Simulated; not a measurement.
Structure search for PdPt3S8

Computed with DFT PBE, scalar-relativistic, plane waves, PAW. Settings: cutoff 420 eV, Γ-centred meshes spaced at most about 0.3 Å⁻¹ (2π included), Gaussian smearing. No spin polarisation.

The zero of energy is the elements' standard structures at the same level; no fitted shifts are applied.

Temperature and zero-point effects are left out. Larger cells and other orderings weren't all tried, so the list isn't exhaustive. No dispersion correction is applied, so the spacing and binding between layers, chains or molecules are poorly described (C2/m, P-3m1 at 23.8 Å³/atom, P2/m, P-1), and this can change margins and order among such cells. These runs have no spin–orbit coupling, which can matter for Pt. Kohn–Sham gaps at this level usually fall short of measured ones. The reference form of S is held partly by dispersion forces, which this level lacks.

Invented guesses were relaxed alike, and ends that match in structure were merged. ΔE counts from the first row. Coordination counts S atoms around Pd and Pt (those within 1.25 times the shortest such distance or 1.15 times the sum of covalent radii, 1.27 where that leaves under three). The ends were matched against large subsets of the Crystallography Open Database and the Materials Project, so a missing match doesn't prove that a structure is unreported.

```
#                               reached from  type and space group  atoms  Å³/atom  coordination  ΔE (meV/atom)  gap on mesh (eV)  in databases                                                checks
1  Pd and Pt ordered on cadmium iodide sites         C2/m (No. 12)     12     23.8    Pd 6, Pt 6              0              1.19      no match                                                     -
2  Pd and Pt ordered on cadmium iodide sites       P-3m1 (No. 164)     12     23.8    Pd 6, Pt 6              0              1.09      no match  no imaginary mode at Γ (other wave vectors untested)
3  Pd and Pt ordered on cadmium iodide sites         P2/m (No. 10)     12     23.3    Pd 6, Pt 6              0              0.95      no match                   no imaginary mode on a 1×2×1 q mesh
4  Pd and Pt ordered on cadmium iodide sites       P-3m1 (No. 164)     12     23.8    Pd 6, Pt 6              0              1.10      no match                   no imaginary mode on a 2×2×1 q mesh
5            Pt/Pd ordered on a cell of PdS2           P-1 (No. 2)     12     23.7    Pd 4, Pt 4              8              1.02      no match  no imaginary mode at Γ (other wave vectors untested)
```

The first two are tied within the noise. The first: Space group C2/m (No. 12), monoclinic, a = 12.905 Å, b = 7.145 Å, c = 6.187 Å, β = 90.0°. Pd has 6 S at 2.40–2.41 Å; Pt on a site of symmetry 2/m has 6 S at 2.40 Å; around Pt on a site of symmetry 2 lie 6 S at 2.40 Å; S on a site of symmetry 1 is surrounded by 2 Pt at 2.40 Å and 1 Pd at 2.41 Å; around S on a site of symmetry m lie 3 Pt at 2.40 Å; 1 more site not described. Its energy over the elements is −0.326 eV/atom. Whether it is stable depends on the other phases of the system, which aren't compared here. An observed structure of this formula, if there is one, may be missing.

```yaml
crystal:
  lattice:
    - [6.45274, -3.57229, 0.00000]
    - [6.45274, 3.57229, 0.00000]
    - [-0.00367, 0.00000, 6.18736]
  atoms:
    - { symbol: Pd, position: [0.50000, 0.50000, 0.00000] }
    - { symbol: Pt, position: [0.00000, 0.00000, 0.00000] }
    - { symbol: Pt, position: [0.25025, 0.74975, 0.50000] }
    - { symbol: Pt, position: [0.74975, 0.25025, 0.50000] }
    - { symbol: S, position: [0.84584, 0.34484, 0.16719] }
    - { symbol: S, position: [0.34484, 0.84584, 0.16719] }
    - { symbol: S, position: [0.09530, 0.09530, 0.66645] }
    - { symbol: S, position: [0.59538, 0.59538, 0.66633] }
    - { symbol: S, position: [0.90470, 0.90470, 0.33355] }
    - { symbol: S, position: [0.40462, 0.40462, 0.33367] }
    - { symbol: S, position: [0.15416, 0.65516, 0.83281] }
    - { symbol: S, position: [0.65516, 0.15416, 0.83281] }
```

The second: Space group P-3m1 (No. 164), trigonal, a = 7.144 Å, c = 6.460 Å. Pd has 6 S at 2.41 Å; around Pt lie 6 S at 2.40 Å; S on a site of symmetry 3m has 3 Pt at 2.40 Å; S on a site of symmetry m is surrounded by 2 Pt at 2.40 Å and 1 Pd at 2.41 Å. Counting S atoms around Pd and Pt, the first and the second both have Pd 6, Pt 6. Shaken at random and relaxed again, row 3 came back. Shaken at random and relaxed again, row 4 came back. Shaken at random and relaxed again, row 5 came back. Cells without such a test can be saddle points.

```
Pd Pt S
1.0
     7.14438    0.00000    0.00000
    -3.57219    6.18722    0.00000
     0.00000    0.00000    6.45994
Pd Pt S
1 3 8
Direct
  0.00000 0.00000 0.00000
  0.00000 0.50000 0.00000
  0.50000 0.50000 0.00000
  0.50000 0.00000 0.00000
  0.33333 0.66667 0.80951
  0.33424 0.16712 0.80951
  0.83288 0.66576 0.80951
  0.83288 0.16712 0.80951
  0.16712 0.83288 0.19048
  0.16712 0.33424 0.19048
  0.66576 0.83288 0.19048
  0.66667 0.33333 0.19049
```
